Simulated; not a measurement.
Input

```yaml
crystal:
  lattice:
    - [2.472705441, 0.0, 0.0]
    - [-1.2363527205, 2.141425728, 0.0]
    - [0.0, 0.0, 4.0495211584]
  atoms:
    - { symbol: Ni, position: [0.3333333333, 0.6666666667, 0.25], spin: 0.7 }
    - { symbol: Ni, position: [0.6666666667, 0.3333333333, 0.75], spin: 0.7 }
hamiltonian:
  xc: revpbe
  pseudopotentials:
    kind: paw
    paw:
      Ni: "pseudopotentials/Ni.paw"
basis:
  ecutwfc: 420
  fft_grid_basis: typed
kpoints:
  mp_grid: { grid: [16, 16, 9], shift: [0, 0, 0] }
magnetization:
  spin_polarized: true
scf:
  occupations: { method: fermi_dirac, width: 0.05 }
  lower_state_search: "off"
output:
  stress: true
  write_density: true
  write_potential: true
  elf: true
  volumetric_format: npy
```

and its output:

```
Engine: dft, aarch64-unknown-linux-gnu
Pseudopotentials: kind: paw
Pseudopotential: Ni, paw, valence charge 18, recommended cutoff 420 eV (normal) 
Functional definition: revPBE
  parameter kappa = 1.245
  parameter beta = 0.06672455060314922
  exchange = pbe_x(kappa = kappa, mu = beta*pi^2/3)
  correlation = pbe_c(beta = beta)
Crystal: 2 atoms, lattice volume = 21.443 Å³
Basis set: ecut = 420 eV, 391 PW (Γ)
Bands: 23, of which v1, the nominal top of the filled ones, is band 18 counted from 1 (17 counted from 0)
Symmetry: 24 space group operations
Space group: P63/mmc (ITA 194), of the structure as read, at distance tolerance 2.8e-5 Å
Magnetic group: BNS 194.263 (UNI 1493), of the structure as read, at distance tolerance 2.8e-5 Å
k-points: 150 of 2304
Non-local potential: Ni, projectors of the file, l = 0: 3, l = 1: 2, l = 2: 3, l = 3: 1
PAW form: soft (Blöchl's): semilocal exchange-correlation on the pseudo side does not see the compensation charge
PAW frozen core: Ni, regenerated for the run's functional, and the local potential with it (the file was generated under x = pbe(κ = 0.804, μ = 0.2195149727645171), c = pbe(β = 0.06672455060314922))
PAW one-centre angular grid: Ni, 590 points (default); XC on 64 Gauss nodes
Initial density: superposition of atomic densities (chi_scale 0.1, normalization cell)
Starting moments: Σ|m| = 1.4 μB on 2 of 2 sites
Initial wavefunctions: pseudopotential atomic-orbital guess
Functional: x = revpbe(κ = 1.245, μ = 0.2195149727645171), c = pbe(β = 0.06672455060314922)
iter 1 solved again at ethr=3.91e-4 eV; its pass at ethr=3.10e-3 eV (dr2=1.41e-1 eV) is discarded
SCF iter   1: F=—  HF=-11686.504321 eV  |F-HF|=—  |Δ(HF+E_count)|=         —  Δρ=2.48e-2 (↑2.48e-2 ↓1.49e-2)  dr2=1.40e-1  dr2_m=1.21e-2  M=1.206 μB ∫|m|=1.258 μB  β_m=0.30  ethr=3.91e-4  ⟨swp⟩=1.0  Hψ=35011  notcnv=0
SCF iter   2: F=—  HF=-11686.513490 eV  |F-HF|=—  |Δ(HF+E_count)|=   9.17e-3  Δρ=1.44e-2 (↑1.44e-2 ↓6.14e-3)  dr2=2.77e-2  dr2_m=1.05e-2  M=1.219 μB ∫|m|=1.292 μB  β_m=0.30  ethr=3.90e-4  ⟨swp⟩=2.7  Hψ=10914  notcnv=0
SCF iter   3: F=—  HF=-11686.520405 eV  |F-HF|=—  |Δ(HF+E_count)|=   6.91e-3  Δρ=1.04e-2 (↑1.04e-2 ↓3.99e-3)  dr2=1.10e-2  dr2_m=7.48e-3  M=1.218 μB ∫|m|=1.310 μB  β_m=0.30  ethr=7.69e-5  ⟨swp⟩=2.6  Hψ=9912  notcnv=0
SCF iter   4: F=—  HF=-11686.522136 eV  |F-HF|=—  |Δ(HF+E_count)|=   1.73e-3  Δρ=5.78e-3 (↑5.78e-3 ↓5.21e-3)  dr2=5.02e-4  dr2_m=5.78e-3  M=1.221 μB ∫|m|=1.328 μB  β_m=1.00  ethr=3.06e-5  ⟨swp⟩=2.5  Hψ=12483  notcnv=0
SCF iter   5: F=—  HF=-11686.524624 eV  |F-HF|=—  |Δ(HF+E_count)|=   2.49e-3  Δρ=2.70e-3 (↑2.10e-3 ↓2.70e-3)  dr2=3.25e-5  dr2_m=1.12e-3  M=1.218 μB ∫|m|=1.366 μB  β_m=1.00  ethr=1.39e-6  ⟨swp⟩=2.0  Hψ=13898  notcnv=0
SCF iter   6: F=—  HF=-11686.525611 eV  |F-HF|=—  |Δ(HF+E_count)|=   9.87e-4  Δρ=1.82e-3 (↑6.82e-4 ↓1.82e-3)  dr2=1.50e-4  dr2_m=3.04e-4  M=1.224 μB ∫|m|=1.385 μB  β_m=1.00  ethr=9.04e-8  ⟨swp⟩=2.0  Hψ=11944  notcnv=0
SCF iter   7: F=—  HF=-11686.526732 eV  |F-HF|=—  |Δ(HF+E_count)|=   1.12e-3  Δρ=1.14e-3 (↑5.00e-4 ↓1.14e-3)  dr2=4.90e-5  dr2_m=1.30e-4  M=1.230 μB ∫|m|=1.396 μB  β_m=1.00  ethr=9.04e-8  ⟨swp⟩=2.0  Hψ=11175  notcnv=0
SCF iter   8: F=—  HF=-11686.527584 eV  |F-HF|=—  |Δ(HF+E_count)|=   8.52e-4  Δρ=9.29e-4 (↑3.97e-4 ↓9.29e-4)  dr2=3.54e-5  dr2_m=8.50e-5  M=1.236 μB ∫|m|=1.404 μB  β_m=1.00  ethr=9.04e-8  ⟨swp⟩=2.0  Hψ=12008  notcnv=0
SCF iter   9: F=—  HF=-11686.528182 eV  |F-HF|=—  |Δ(HF+E_count)|=   5.98e-4  Δρ=6.58e-4 (↑6.58e-4 ↓3.85e-4)  dr2=1.06e-5  dr2_m=5.32e-5  M=1.241 μB ∫|m|=1.411 μB  β_m=0.30  ethr=9.04e-8  ⟨swp⟩=2.0  Hψ=11260  notcnv=0
Mixer restart at iter 9: flushing history
spin-set hold released at iteration 9 (site moments contracting): the magnetisation degrees of freedom join the quasi-Newton model from the next iteration; the mixer history was flushed
SCF iter  10: F=—  HF=-11686.528709 eV  |F-HF|=—  |Δ(HF+E_count)|=   5.27e-4  Δρ=9.12e-4 (↑7.60e-4 ↓9.12e-4)  dr2=2.64e-6  dr2_m=1.37e-4  M=1.246 μB ∫|m|=1.417 μB  β_m=0.60  ethr=2.94e-8  ⟨swp⟩=2.0  Hψ=9882  notcnv=0
SCF iter  11: F=—  HF=-11686.529443 eV  |F-HF|=—  |Δ(HF+E_count)|=   7.34e-4  Δρ=1.82e-3 (↑1.82e-3 ↓3.03e-4)  dr2=4.81e-4  dr2_m=1.27e-4  M=1.257 μB ∫|m|=1.432 μB  β_m=0.66  ethr=7.34e-9  ⟨swp⟩=3.1  Hψ=16833  notcnv=0
SCF iter  12: F=—  HF=-11686.529498 eV  |F-HF|=—  |Δ(HF+E_count)|=   5.54e-5  Δρ=2.12e-3 (↑2.93e-4 ↓2.12e-3)  dr2=5.92e-4  dr2_m=2.03e-4  M=1.273 μB ∫|m|=1.449 μB  β_m=0.66  ethr=7.34e-9  ⟨swp⟩=3.0  Hψ=18180  notcnv=0
SCF iter  13: F=—  HF=-11686.529428 eV  |F-HF|=—  |Δ(HF+E_count)|=   7.08e-5  Δρ=8.42e-4 (↑1.16e-4 ↓8.42e-4)  dr2=9.43e-5  dr2_m=3.17e-5  M=1.274 μB ∫|m|=1.452 μB  β_m=0.83  ethr=7.34e-9  ⟨swp⟩=2.8  Hψ=14496  notcnv=0
SCF iter  14: F=—  HF=-11686.529416 eV  |F-HF|=—  |Δ(HF+E_count)|=   1.19e-5  Δρ=2.04e-4 (↑3.16e-5 ↓2.04e-4)  dr2=5.84e-6  dr2_m=1.70e-6  M=1.275 μB ∫|m|=1.453 μB  β_m=0.74  ethr=7.34e-9  ⟨swp⟩=2.0  Hψ=12246  notcnv=0
SCF iter  15: F=—  HF=-11686.529415 eV  |F-HF|=—  |Δ(HF+E_count)|=   8.69e-7  Δρ=2.66e-5 (↑4.32e-6 ↓2.66e-5)  dr2=1.03e-7  dr2_m=2.71e-8  M=1.275 μB ∫|m|=1.453 μB  β_m=0.72  ethr=7.34e-9  ⟨swp⟩=2.0  Hψ=9703  notcnv=0
SCF iter  16: F=-11686.529415 eV  HF=-11686.529415 eV  |F-HF|=5.82e-11  |Δ(HF+E_count)|=   1.37e-8  Δρ=2.08e-6 (↑3.71e-7 ↓2.08e-6)  dr2=3.03e-10  dr2_m=2.90e-10  M=1.275 μB ∫|m|=1.453 μB  ethr=2.78e-10  ⟨swp⟩=7.1  Hψ=38646  notcnv=0
SCF 1 converged in 16 iterations: F = -11686.529415 eV  dr2 = 3.03e-10
SCF converged after 16 iterations
Magnetization: 1.2746 μB (18.6373 up, 17.3627 down)
Absolute magnetization: 1.4546 μB (∫|ρ↑−ρ↓|, with the PAW one-centre terms)
Spin contamination: 0.0136 ħ² per cell (⟨S²⟩ above its minimum at these occupations)
Per-site moments (μB) at R_I (Å): [(0.6757126868493925, 1.019990994416786), (0.6757126868493923, 1.019990994416786)]
Free energy (F): -11686.529415 eV
Harris-Foulkes:  -11686.529415 eV  (|F-HF|=5.82e-11)
Internal energy: -11686.492280 eV  (E = F + TS)
E sigma→0 (E₀):  -11686.510848 eV
Entropy (-TS):   -0.037134 eV (-18.567 meV/atom)
Fermi energy:    18.653595 eV
--- Per-component energies (eV) ---
  E_band       = -554.517652
  E_kinetic    = 564.481338
  E_local      = -6827.225464  (includes V_loc(G=0)·N_el)
  E_nonlocal   = 1270.892558
  E_hartree    = 2852.838291
  E_xc         = -169.879242
  E_vxc        = -218.910061  (∫ρ·V_xc dr)
  E_paw        = -3266.669675  (= ΣΔE_a)
  E_vpaw       = -1049.435524  (= ΣTr[D̂ρ^β])
  E_aug_tail   = 0.001112  (compensation charges beyond the density's cutoff)
  E_ewald      = -6110.868236
  E_core_change = -0.062964  (= ΣΔE_core)
  E_smearing   = -0.037134  (= −TS)
  E_closure    = -0.000000  (closes the sum)
  Σ components = -11686.529415   (vs F -11686.529415, Δ=0.00e0)
--- Stress (GPa, compression-positive) ---
        7.687309       0.000000      -0.000000
        0.000000       7.687309      -0.000000
       -0.000000      -0.000000       8.517235
  P = ⅓ Tr σ = 7.9640 GPa (79.640 kbar)
--- Band table (eV; the first three rows and the last of 300) ---
  k-point 0 ↑: bands = ["-85.1718", "-85.1366", "-45.5863", "-45.4067", "-45.4067", "-45.3742", "-45.3742", "-45.3584", "9.4022", "13.6561", "16.1389", "16.2324", "16.2324", "16.5088", "16.5088", "16.9215", "16.9215", "17.8932", "17.8932", "18.1692", "24.3082", "41.1226", "43.2477"]
  k-point 1 ↑: bands = ["-85.1708", "-85.1377", "-45.5795", "-45.4058", "-45.4058", "-45.3751", "-45.3751", "-45.3654", "9.5240", "13.6023", "16.1098", "16.2073", "16.2073", "16.4805", "16.4805", "16.9853", "16.9853", "17.6976", "17.8854", "17.8854", "25.0586", "41.0904", "42.7841"]
  k-point 2 ↑: bands = ["-85.1677", "-85.1408", "-45.5599", "-45.4029", "-45.4029", "-45.3854", "-45.3780", "-45.3780", "9.8841", "13.3835", "16.0303", "16.1633", "16.1633", "16.4063", "16.4063", "16.8029", "17.1406", "17.1406", "17.8549", "17.8549", "26.8415", "39.9844", "41.3519"]
  k-point 149 ↓: bands = ["-84.2790", "-84.2786", "-44.7295", "-44.7289", "-44.6878", "-44.6768", "-44.5798", "-44.5773", "15.3729", "15.4051", "15.7369", "15.7941", "16.3038", "16.3650", "17.5160", "17.6825", "18.6901", "18.7393", "23.6405", "24.0556", "25.9285", "26.6451", "28.1194"]
```

The revPBE equation of state behind this (2 atoms in its input) took 8.5 s (wall time) on 2 threads (processor not recorded). The program was a development build.
